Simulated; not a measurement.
Two states of NiF2

```yaml
crystal:
  lattice:
    - [4.67507, 0.00000, 0.00000]
    - [0.00000, 4.67507, 0.00000]
    - [0.00000, 0.00000, 3.07316]
  atoms:
    - { symbol: Ni, position: [0.00000, 0.00000, 0.00000] }
    - { symbol: Ni, position: [0.50000, 0.50000, 0.50000] }
    - { symbol: F, position: [0.30400, 0.30400, 0.00000] }
    - { symbol: F, position: [0.69600, 0.69600, 0.00000] }
    - { symbol: F, position: [0.80400, 0.19600, 0.50000] }
    - { symbol: F, position: [0.19600, 0.80400, 0.50000] }
```

Method: PBE, with U_eff = 2.54 eV on Ni d (all-electron-ortho-atomic projectors); PAW, plane waves to 420 eV, 5×5×8 Γ-centred mesh, fermi-dirac occupations (width 0.0648 eV), atoms fixed.

State A: Ni1 up, Ni2 up (collinear spin). State B: Ni1 up, Ni2 down (collinear spin).

**Question.** Which state is lower, and how do they differ?

**Answer.** State B is lower by 12.6 meV an atom at zero smearing.

| state | free energy (meV/atom) | largest moment in a small sphere (μB) | net moment (μB/cell) | gap on mesh (eV) | pressure (GPa) | largest force (eV/Å) |
| --- | --- | --- | --- | --- | --- | --- |
| A | 12.6 | 1.72 | 4.00 | 2.55 | 5.1 | 0.07 |
| B | 0.0 | 1.69 | 0.00 | 3.15 | 4.7 | 0.10 |

Origin: a known structure type with other elements, at an estimated volume, so it need not be a known compound. Caveats: gaps of Fe, Co and Ni magnets come out low on these datasets; an odd or shifted mesh can miss the band edges, so this level's true gap may be smaller.

Of two timed runs behind this (inputs of 6 atoms), the shorter took 56 s of wall time and the longer 63 s, on one thread of Intel Xeon Platinum 8488C (Sapphire Rapids). Launch command: `dft run input.yaml --threads 1 --pin off --max-ram 2560MiB --backend cpu --events-out ev --progress --plain --runs-dir out`. The hosts were shared, so the times are rough. The program was a development build.
